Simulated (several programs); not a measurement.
# Many methods on one cell: BeF2 (fluorite)

BeF2 in the fluorite structure, relaxed with r2SCAN in the unnamed code, was computed with several methods. Space group Fm-3m (No. 225), cubic; a = 4.522 Å in the conventional setting, 7.71 Å³ an atom. Around Be lie 8 F at 1.96 Å; around F lie 4 Be at 1.96 Å. All values are calculated for a non-magnetic cell, which may be hypothetical.

```
Be F
1.0
     0.00000    2.26098    2.26098
     2.26098    0.00000    2.26098
     2.26098    2.26098    0.00000
Be F
1 2
Direct
  0.00000 0.00000 0.00000
  0.25000 0.25000 0.25000
  0.75000 0.75000 0.75000
```

Gaps and times are for a single point on this cell; volume and bulk modulus come from each method's own relaxation or energy curve at fixed shape. Times are rough, from shared hosts (Arm Neoverse V2; NVIDIA H100 80GB HBM3), and each method has its own mesh and cell size. A star marks a curve whose lowest point is an end point. PM6 (MOPAC), PM7 (MOPAC), GFN1-xTB (tblite), GFN2-xTB (tblite) treat a cluster of cells at its zone centre, which samples few k points: where these miss a band edge, the gap comes out too large for that reason alone. Gaps from k meshes are read at a limited set of points (mesh, symmetry points, PBE's band edges), so each method's own least gap may be somewhat smaller. xTB and the PM methods were fitted mostly to molecules, and can miss a solid's gap by electronvolts. Minimal bases can be far off for gaps. Times of the plane-wave ladder aren't listed, since it ran on unlike processors and cards. GLLB-SC's gap includes the derivative discontinuity. G0W0 is at finite bands, cutoff and mesh. d marks a direct gap, i an indirect one (no mark: not told apart), a dash a value that wasn't computed or didn't pass its checks.

```tsv
method	kind	gap (eV)	own volume (Å³/atom)	bulk modulus (GPa)	atoms computed	processor time
light PBE (260 eV and a coarse mesh)	light plane-wave	6.26 i	–	–	3	0.43 s
PBE	semilocal	6.41 i	7.95	147	3	–
PBE/single zeta (GPAW)	small basis	3.33 i	–	–	3	–
r2SCAN	semilocal	7.34 i	7.71	162	3	–
PM6 (MOPAC)	semi-empirical	11.63	–	–	cluster	–
PM7 (MOPAC)	semi-empirical	8.61	–	–	cluster	–
G0W0@r2SCAN (180 eV screening cutoff)	many-body	10.10	–	–	3	–
GFN1-xTB (tblite)	tight binding	2.32	8.51*	107*	cluster	–
GLLB-SC (GPAW)	model potential	11.19	–	–	3	–
G0W0@PBE (260 eV screening cutoff)	many-body	9.78	–	–	3	–
PBE/SZV (CP2K)	small basis	4.00 i	–	–	3	–
GFN2-xTB (tblite)	tight binding	10.05	8.07	113	cluster	–
PBE/DZVP (CP2K)	small basis	6.33 i	8.05	141	3	–
```

Against r2SCAN (7.34 eV) and with closed or daggered gaps left aside, the nearest gap at the points sampled is that of PBE (-0.93 eV) and the farthest that of GFN1-xTB (tblite) (-5.02 eV). r2SCAN is only a yardstick of convenience: semilocal gaps usually lie below measured ones, which GLLB-SC and hybrids aim to mend.

Volumes against r2SCAN's: PBE +3.2 %, GFN2-xTB (tblite) +4.7 %, PBE/DZVP (CP2K) +4.5 %.
